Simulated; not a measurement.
AgAu: can entropy hold this alloy together?

The calculation used DFT PBE, scalar-relativistic, plane waves, PAW.

Plane waves to 420 eV, a k mesh through Γ of 5×5×5 on the computed 20-atom cell and Gaussian smearing (0.10 eV); no spin polarisation.

Cells of 20 atoms on a hcp lattice, 10 Au, 10 Ag, each occupation relaxed without symmetry on a coarser mesh and computed once more. α is the first-shell Warren–Cowley parameter of unlike pairs (negative: unlike neighbours in excess, 0: random). ΔH counts from the elements in their standard crystals. 1 further cell, whose relaxation didn't end, left large forces or left the lattice, is left out.

```json
{"cell": "1", "α": "0.00", "ΔH (meV/atom)": "-40", "V (Å³/atom)": "17.90", "rms shift from sites (Å)": "0.02"}
{"cell": "2", "α": "0.07", "ΔH (meV/atom)": "-39", "V (Å³/atom)": "17.87", "rms shift from sites (Å)": "0.02"}
```

Weigh the mixing energy against the ideal entropy.

Ideal mixing gives S = −k_B Σ x ln x = 0.693 k_B per atom (5.8 J/(mol K)), worth 60 meV/atom at 1000 K. The cell nearest to random, 1, has ΔH = -40 meV/atom. It is already below the pure elements, so the rivals are ordered compounds, not the elements: strong attraction usually means ordering on cooling. ΔH includes the cost of putting the elements on this lattice where they prefer another, and what the coarser relaxation leaves, which can only raise it; vibrational entropy is left out.

The final mesh leaves forces up to 0.05 eV/Å and stresses up to 0.6 GPa.

Spin–orbit coupling is left out, which can shift energies with elements as heavy as these.

Cost: 5 runs of about 56 core-minutes in all (earlier runs that led there not counted), on Arm Neoverse V2 (shared hosts).